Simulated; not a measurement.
Input

```yaml
crystal:
  lattice:
    - [2.8749089355, 0.0, 0.0]
    - [-1.4374544677, 2.4897441717, 0.0]
    - [0.0, 0.0, 4.5156779016]
  atoms:
    - { symbol: Ru, position: [0.3333333333, 0.6666666667, 0.25] }
    - { symbol: Ru, position: [0.6666666667, 0.3333333333, 0.75] }
hamiltonian:
  xc: blyp
  pseudopotentials:
    kind: paw
    paw:
      Ru: "pseudopotentials/Ru.paw"
basis:
  ecutwfc: 420
  fft_grid_basis: typed
kpoints:
  mp_grid: { grid: [21, 21, 12], shift: [0, 0, 0] }
magnetization:
  spin_polarized: false
scf:
  occupations: { method: fermi_dirac, width: 0.1 }
output:
  stress: true
```

and its output:

```
Engine: dft, x86_64-unknown-linux-gnu
Pseudopotentials: kind: paw
Pseudopotential: Ru, paw, valence charge 16, recommended cutoff 420 eV (normal) 
Functional definition: BLYP
  parameter beta = 0.0042
  parameter a = 0.04918
  parameter b = 0.132
  parameter c = 0.2533
  parameter d = 0.349
  exchange = b88_x(beta = beta)
  correlation = lyp_c(a = a, b = b, c = c, d = d)
Crystal: 2 atoms, lattice volume = 32.322 Å³
Basis set: ecut = 420 eV, 627 PW (Γ), exchange–correlation on 40×40×64 points (8 copies of the dense FFT grid, shifted against one another)
Bands: 20, of which v1, the nominal top of the filled ones, is band 16 counted from 1 (15 counted from 0)
Symmetry: 24 space group operations
Space group: P63/mmc (ITA 194), of the structure as read, at distance tolerance 3.2e-5 Å
k-points: 336 of 5292
Non-local potential: Ru, projectors of the file, l = 0: 3, l = 1: 2, l = 2: 2, l = 3: 1
PAW form: soft (Blöchl's): semilocal exchange-correlation on the pseudo side does not see the compensation charge
PAW frozen core: Ru, regenerated for the run's functional, and the local potential with it (the file was generated under x = pbe(κ = 0.804, μ = 0.2195149727645171), c = pbe(β = 0.06672455060314922))
PAW one-centre angular grid: Ru, 590 points (default); XC on 64 Gauss nodes
Initial density: superposition of atomic densities (neutral atoms: chi_scale 0, normalization atom), corrected by the library's trained network
Initial wavefunctions: pseudopotential atomic-orbital guess
Functional: x = b88, c = lyp
SCF iter   1: F=—  HF=-11784.645529 eV  |F-HF|=—  |Δ(HF+E_count)|=         —  Δρ=1.42e-2  dr2=6.58e-2  ethr=1.77e-3  ⟨swp⟩=5.0  Hψ=61937  notcnv=0  defer=96
automatic band count: the SCF goes on with 24 bands, as 20 were too few: the levels above may hold too much charge
SCF iter   2: F=—  HF=-11784.636545 eV  |F-HF|=—  |Δ(HF+E_count)|=   8.98e-3  Δρ=8.25e-3  dr2=2.25e-2  ethr=2.06e-4  ⟨swp⟩=1.1  Hψ=10779  notcnv=0  defer=218
SCF iter   3: F=—  HF=-11784.633290 eV  |F-HF|=—  |Δ(HF+E_count)|=   3.25e-3  Δρ=9.10e-4  dr2=1.56e-4  ethr=7.02e-5  ⟨swp⟩=2.0  Hψ=10625  notcnv=0  defer=218
SCF iter   4: F=—  HF=-11784.633264 eV  |F-HF|=—  |Δ(HF+E_count)|=   2.53e-5  Δρ=1.52e-4  dr2=5.21e-6  ethr=4.87e-7  ⟨swp⟩=2.6  Hψ=12256  notcnv=0  defer=218
SCF iter   5: F=—  HF=-11784.633271 eV  |F-HF|=—  |Δ(HF+E_count)|=   6.78e-6  Δρ=3.94e-5  dr2=2.20e-7  ethr=1.63e-8  ⟨swp⟩=2.6  Hψ=13317  notcnv=0  defer=218
SCF iter   6: F=-11784.633271 eV  HF=-11784.633271 eV  |F-HF|=8.03e-9  |Δ(HF+E_count)|=   1.18e-7  Δρ=1.19e-5  dr2=2.80e-8  ethr=3.13e-10  ⟨swp⟩=4.0  Hψ=23302  notcnv=0
SCF 1 converged in 6 iterations: F = -11784.633271 eV  dr2 = 2.80e-8
SCF converged after 6 iterations
Free energy (F): -11784.633271 eV
Harris-Foulkes:  -11784.633271 eV  (|F-HF|=8.03e-9)
Internal energy: -11784.559543 eV  (E = F + TS)
E sigma→0 (E₀):  -11784.596407 eV
Entropy (-TS):   -0.073729 eV (-36.864 meV/atom)
Fermi energy:    19.401404 eV
--- Per-component energies (eV) ---
  E_band       = -221.929047
  E_kinetic    = 1019.858302
  E_local      = -2885.692052  (includes V_loc(G=0)·N_el)
  E_nonlocal   = 686.560246
  E_hartree    = 931.284015
  E_xc         = -370.771042
  E_vxc        = -464.286874  (∫ρ·V_xc dr)
  E_paw        = -6955.854838  (= ΣΔE_a)
  E_vpaw       = -440.944094  (= ΣTr[D̂ρ^β])
  E_aug_tail   = -0.000416  (compensation charges beyond the density's cutoff)
  E_ewald      = -4210.121907
  E_core_change = 0.178150  (= ΣΔE_core)
  E_smearing   = -0.073729  (= −TS)
  E_closure    = -0.000000  (closes the sum)
  Σ components = -11784.633271   (vs F -11784.633271, Δ=0.00e0)
--- Stress (GPa, compression-positive) ---
      -22.385548       0.000000       0.000000
        0.000000     -22.385548       0.000000
        0.000000       0.000000     -23.715179
  P = ⅓ Tr σ = -22.8288 GPa (-228.288 kbar)
```

Timing: a run of the BLYP equation of state behind this (2 atoms in its input) took 3.6 s (wall time) on 4 threads (processor not recorded). The program was a development build.
